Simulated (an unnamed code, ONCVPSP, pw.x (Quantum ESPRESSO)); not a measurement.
**From atom to crystal: ONCV potential for lithium**

lithium, optimised norm-conserving Vanderbilt (ONCV), made with ONCVPSP 4.0.1 (PBE, scalar-relativistic). Core none, reference 1s2 2s1. Waves: 1s+2s: rc 1.25 bohr, ncon 3, nbas 8, qcut 9.5 1/bohr, 2 projectors; p scattering state at 0.24 Ha: rc 1.15 bohr, ncon 5, nbas 8, qcut 7 1/bohr, 2 projectors, debl 3.8 Ha. Local part: polynomial inside 1.05 bohr (lpopt 3, dvloc0 0 Ha). Core correction: none.

Atomic tests: cutoffs needed: 31 Ha and 37 Ha (the cutoffs (Ha) at which the residual kinetic energy of the hardest occupied pseudo-wave falls to 1 and 0.1 mHa per electron); ghost test: no bound ghost flagged; no localised positive-energy state flagged; largest excitation error: +1312 meV (all-electron minus pseudo) for 1s1 2s1, out of 4 test configurations.

Crystal test: diamond Li in pw.x 7.5, no spin, 8³ k-points, Fermi–Dirac smearing 0.01 Ry, cutoffs 90/360 Ry. The reference is all-electron LAPW (unnamed code) with the same functional, mesh and smearing; V0 and B0 come from Birch–Murnaghan fits to the pressures at five volumes. Errors are pseudo minus all-electron; Δ is the rms difference of the E(V) curves that follow from these fits, minima aligned, over ±6 % about the mean V0. Mesh and smearing are coarse, so the numbers serve the comparison and aren't converged zero-temperature values; the lattice is a test structure that the element need not adopt.

All-electron: a0 = 5.932 Å (V0 = 26.09 Å³/atom), B0 = 5.4 GPa.

Question: How far does the potential miss the all-electron equation of state?

Answer: mean pressure error (GPa): -0.00; a0 (Å): 5.931; a0 error (%): -0.01; B0 error (%): +0.2; Δ (meV/atom): 0.0.

```json
{"V (Å³/atom)": "24.857", "P all-electron (GPa)": "0.28", "P pseudo (GPa)": "0.28"}
{"V (Å³/atom)": "25.511", "P all-electron (GPa)": "0.12", "P pseudo (GPa)": "0.12"}
{"V (Å³/atom)": "26.165", "P all-electron (GPa)": "-0.02", "P pseudo (GPa)": "-0.02"}
{"V (Å³/atom)": "26.819", "P all-electron (GPa)": "-0.14", "P pseudo (GPa)": "-0.14"}
{"V (Å³/atom)": "27.473", "P all-electron (GPa)": "-0.26", "P pseudo (GPa)": "-0.26"}
```

Question: At the middle volume, how do free energy and pressure move when the wave cutoff is lowered (ecutrho kept at four times it)?

Answer:

```csv
cutoff (Ry),shift of F (meV/atom),shift of P (GPa)
40,+1936.2,-39.80
54,+269.1,-9.29
72,+9.3,-0.61
```

Input at the middle volume:

```
&control
  calculation='scf', prefix='x', pseudo_dir='./', outdir='./tmp', tstress=.true., disk_io='none'
/
&system
  ibrav=0, nat=2, ntyp=1, ecutwfc=90, ecutrho=360, nbnd=10,
  occupations='smearing', smearing='fd', degauss=0.01
/
&electrons
  conv_thr=1e-09, mixing_beta=0.4, electron_maxstep=70
/
ATOMIC_SPECIES
Li 1.0 Li.UPF
CELL_PARAMETERS angstrom
  0.00000000 2.96874968 2.96874968
  2.96874968 0.00000000 2.96874968
  2.96874968 2.96874968 0.00000000
ATOMIC_POSITIONS crystal
Li 0.0000 0.0000 0.0000
Li 0.2500 0.2500 0.2500
K_POINTS automatic
8 8 8 0 0 0
```

```bash
pw.x < Li.scf.in > Li.scf.out
```

Lines of the output:

```
Message from routine setup:
     using ibrav=0 with symmetry is DISCOURAGED, use correct ibrav instead
     lattice parameter (alat)  =       7.9339  a.u.
     unit-cell volume          =     353.1403 (a.u.)^3
     number of electrons       =         6.00
     number of Kohn-Sham states=           10
     kinetic-energy cutoff     =      90.0000  Ry
     charge density cutoff     =     360.0000  Ry
     scf convergence threshold =      1.0E-09
     Exchange-correlation= PBE
     number of k points=    29  Fermi-Dirac smearing, width (Ry)=  0.0100
     iteration #  1     ecut=    90.00 Ry     beta= 0.40
     total energy              =     -28.97821718 Ry
     estimated scf accuracy    <       0.00115410 Ry
     iteration #  2     ecut=    90.00 Ry     beta= 0.40
     total energy              =     -28.97805953 Ry
     estimated scf accuracy    <       0.00034146 Ry
     iteration #  3     ecut=    90.00 Ry     beta= 0.40
     total energy              =     -28.97808126 Ry
     estimated scf accuracy    <       0.00000133 Ry
     iteration #  4     ecut=    90.00 Ry     beta= 0.40
     total energy              =     -28.97808154 Ry
     estimated scf accuracy    <       0.00000007 Ry
     iteration #  5     ecut=    90.00 Ry     beta= 0.40
     total energy              =     -28.97808155 Ry
     estimated scf accuracy    <          9.5E-09 Ry
     iteration #  6     ecut=    90.00 Ry     beta= 0.40
     the Fermi energy is     0.3389 ev
!    total energy              =     -28.97808155 Ry
     estimated scf accuracy    <          5.7E-11 Ry
     smearing contrib. (-TS)   =      -0.00364776 Ry
     The total energy is F=E-TS. E is the sum of the following terms:
     one-electron contribution =     -21.76646222 Ry
     hartree contribution      =       8.18696898 Ry
     xc contribution           =      -6.75320930 Ry
     ewald contribution        =      -8.64173125 Ry
     convergence has been achieved in   6 iterations
          total   stress  (Ry/bohr**3)                   (kbar)     P=       -0.18
     Message from routine punch:
     Nothing written, as per user request (disk_io='none')
```

The run at the middle volume (29 k-points, 6 iterations) took about 9.2 s on one core of a shared host (Intel(R) Xeon(R) 6975P-C, 192 threads, 378 GiB, load 68).
